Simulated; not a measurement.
**BBr$_{3}$ in the program, settings compared**

Input:

```yaml
crystal:
  lattice:
    - [3.245246, 5.620927, 0.0]
    - [-3.245246, 5.620927, 0.0]
    - [0.0, 0.0, 6.992225]
  atoms:
    - { symbol: Br, position: [0.0455, 0.3308, 0.25] }
    - { symbol: Br, position: [0.6692, 0.3763, 0.75] }
    - { symbol: Br, position: [0.6237, 0.0455, 0.25] }
    - { symbol: Br, position: [0.9545, 0.6692, 0.75] }
    - { symbol: Br, position: [0.3308, 0.6237, 0.25] }
    - { symbol: Br, position: [0.3763, 0.9545, 0.75] }
    - { symbol: B, position: [0.3333, 0.3334, 0.25] }
    - { symbol: B, position: [0.6666, 0.6667, 0.75] }
  symmetry: { tolerance: 0.0003 }
kpoints:
  mp_grid: { grid: [3, 3, 3], shift: [0, 0, 0] }
magnetization:
  spin_polarized: false
scf:
  occupations: { method: cold, width: 0.0144 }
hamiltonian:
  pseudopotentials: { kind: paw }
  xc: pbe
basis:
  ecutwfc: 420
output:
  forces: true
  stress: true
  eigenvalues: true
```

The command:

```bash
dft run input.yaml --threads 1 --pin off --max-ram 2560MiB --backend cpu --events-out ev --progress --plain --runs-dir out
```

Origin of the cell: a known structure type with other elements, at an estimated volume, so it need not be a known compound.

Output of this run (shortened):

```
Warning: the atoms were moved onto the symmetric positions of the space group found under crystal.symmetry.tolerance 3.0e-4 (fractional; no operation is sought that the atoms, as they stand i […]
Pseudopotentials: kind: paw
Pseudopotential: Br, paw, valence charge 7, recommended cutoff 420 eV (normal), Br.paw
Pseudopotential: B, paw, valence charge 3, recommended cutoff 420 eV (normal), B.paw
Functional definition: PBE
  exchange = pbe_x(kappa = kappa, mu = beta*pi^2/3)
  correlation = pbe_c(beta = beta)
Crystal: 8 atoms, lattice volume = 255.094 Å³
Basis set: ecut = 420 eV, 4931 PW (Γ), exchange–correlation on 90×90×96 points (8 copies of the dense FFT grid, shifted against one another)
Bands: 32, of which v1, the nominal top of the filled ones, is band 24 counted from 1 (23 counted from 0)
Symmetry: 12 space group operations
Space group: P63/m (ITA 176), of the structure as read, at distance tolerance 1.9e-3 Å
[… 5 lines left out …]
Initial density: superposition of atomic densities (neutral atoms: chi_scale 0, normalization atom), corrected by the library's trained network
Functional: x = pbe(κ = 0.804, μ = 0.219515), c = pbe(β = 0.066725)
SCF iter   1: F=—  HF=-17014.896727 eV  Δρ=8.23e-4  dr2=7.45e-4
SCF iter   2: F=—  HF=-17014.897201 eV  S|Δr|=    0.00e0  Δρ=4.50e-4  dr2=4.15e-4  defer=20
SCF iter   3: F=—  HF=-17014.897451 eV  S|Δr|=    0.00e0  Δρ=2.12e-4  dr2=5.41e-5  defer=8
SCF iter   4: F=—  HF=-17014.897545 eV  S|Δr|=    0.00e0  Δρ=8.88e-5  dr2=9.69e-6  defer=8
SCF iter   5: F=—  HF=-17014.897562 eV  S|Δr|=    0.00e0  Δρ=2.61e-5  dr2=2.38e-6  defer=8
SCF iter   6: F=—  HF=-17014.897563 eV  S|Δr|=    0.00e0  Δρ=7.34e-6  dr2=3.67e-7  defer=8
SCF iter   7: F=-17014.897563 eV  HF=-17014.897563 eV  S|Δr|=    0.00e0  Δρ=6.78e-7  dr2=3.17e-9
SCF 1 converged in 7 iterations: F = -17014.897563 eV  dr2 = 3.17e-9
SCF converged after 7 iterations
Stability not checked: this state was not tested for a lower state beside it, because cold or Methfessel-Paxton smearing, or corrected tetrahedra, fill the levels in a way that the test cannot read (fill_not_monotonic; […]
Free energy (F): -17014.897563 eV
Harris-Foulkes:  -17014.897563 eV  (|F-HF|=1.11e-9)
Internal energy: -17014.897563 eV  (E = F + TS)
E sigma→0 (E₀):  -17014.897563 eV
Fermi energy:    2.312634 eV
--- Per-component energies (eV) ---
  E_band       = -228.520994
  E_kinetic    = 890.412454
  E_local      = -1808.366867  (includes V_loc(G=0)·N_el)
  E_nonlocal   = 448.432949
  E_hartree    = 503.628738
  E_xc         = -1646.160766
  E_vxc        = -690.655882  (∫ρ·V_xc dr)
  E_paw        = -13637.831166  (= ΣΔE_a)
  E_vpaw       = -75.601853  (= ΣTr[D̂ρ^β])
  E_aug_tail   = -0.000006  (compensation charges beyond the density's cutoff)
  E_ewald      = -1765.012900
  E_smearing   = -0.000000  (= −TS)
  Σ components = -17014.897563   (vs F -17014.897563, Δ=0.00e0)
--- Forces (eV/Å), atoms counted from 1 ---
  atom   1  Br    -0.298154    -0.614399     0.000000
  atom   2  Br     0.383008    -0.565409     0.000000
  atom   3  Br     0.681162     0.048991     0.000000
  atom   4  Br     0.298154     0.614399     0.000000
  atom   5  Br    -0.383008     0.565409     0.000000
  atom   6  Br    -0.681162    -0.048991     0.000000
  atom   7  B      0.000000    -0.000000     0.000000
  atom   8  B     -0.000000     0.000000     0.000000
  max |Σ_I F_I| component: 1.11e-16 eV/Å
--- Stress (GPa, compression-positive) ---
        3.200899       0.000000       0.000000
       -0.000000       3.200899       0.000000
        0.000000       0.000000       0.985803
  P = ⅓ Tr σ = 2.4625 GPa (24.625 kbar)
```

The same input was run again with these changes:

1. `scf.initial_density.chi_scale` default → 0.3; `accuracy` default → low
2. `kpoints.mp_grid.grid` [3, 3, 3] → [1, 1, 1]; `accuracy` default → medium
3. `basis.ecutrho_ratio` default → 4; `scf.n_extra_bands` default → 4
4. `ecutwfc` default → 0.3; `scf.max_iter` default → 80

| run | end | SCF iterations | P (GPa) | max force component (eV/Å) | gap on mesh (eV) | moment (μB) | ΔE(σ→0) (meV/atom) |
| --- | --- | --- | --- | --- | --- | --- | --- |
| base | converged | 7 | 2.46 | 0.681 | 3.63 | – | 0 |
| 1 | converged | 8 | 2.46 | 0.681 | 3.63 | – | 0.00 |
| 2 | converged | 6 | 3.00 | 0.578 | 4.17 | – | 95.24 |
| 3 | converged | 6 | 2.46 | 0.681 | 3.63 | – | 0.00 |
| 4 | input refused | 0 | – | – | – | – | – |

Energies are compared only where functional, datasets, charge and starting cell are the same.

Not properties of the system: run 2 (too coarse or loose: `kpoints.mp_grid.grid` = [1, 1, 1]).

The base run ran for 4.2 s on 1 thread of Intel(R) Xeon(R) Platinum 8259CL CPU @ 2.50GHz (Skylake/Cascade Lake) (shared host), peak memory 0.47 GiB, from the program's own first density.
